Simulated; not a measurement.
**Two states of KYbS2**

```xyz
8
Lattice="6.0213 3.5283 0.0312 -1.9258 3.3875 -0.0471 0.0313 -2.3402 6.9860" Properties=species:S:1:pos:R:3 pbc="T T T"
K    -1.7803    0.9224    6.8700
K     2.2362    3.7753    0.0150
Yb    0.1680    2.4055    3.4414
Yb    4.1980    2.5038    3.5610
S     0.0160   -0.0697    4.9177
S     2.0229    3.5719    4.6210
S     2.1993    1.3797    1.9778
S     4.1374    4.6690    1.9945
```

Single point with PBE. Cutoff 420 eV, PAW datasets, 3×5×3 (shifted by 0, 0.5, 0 steps) k mesh, fermi-dirac filling (width 0.1 eV).

State A: Yb3 up, Yb4 down (collinear spin). State B: Yb3 up, Yb4 up (collinear spin).

Problem. Which state is lower, and how do they differ?

Solution. State B is lower by 1.5 meV an atom at zero smearing; in free energy at this smearing B lies -0.7 meV an atom from A. So small a gap isn't resolved on this mesh where a state is a metal.

| state | free energy (meV/atom) | largest moment in a small sphere (μB) | net moment (μB/cell) | gap on mesh (eV) | pressure (GPa) | largest force (eV/Å) |
| --- | --- | --- | --- | --- | --- | --- |
| A | 0.7 | 0.49 | 0.07 | metal | 6.0 | 1.89 |
| B | 0.0 | 0.53 | 1.41 | metal | 6.0 | 1.88 |

Origin: a strained cell with displaced atoms, so it need not be a known compound. Caveats: semilocal functionals often miss the gap of such magnets; the k mesh is coarse if the cell is a metal; atoms or cell far from equilibrium; f shells without a U or exact exchange are poorly placed.

Of two timed runs behind this (inputs of 8 atoms), the shorter needed 2.5 min of wall time and the longer 3.4 min, on one thread (processor not recorded). The program was a development build.
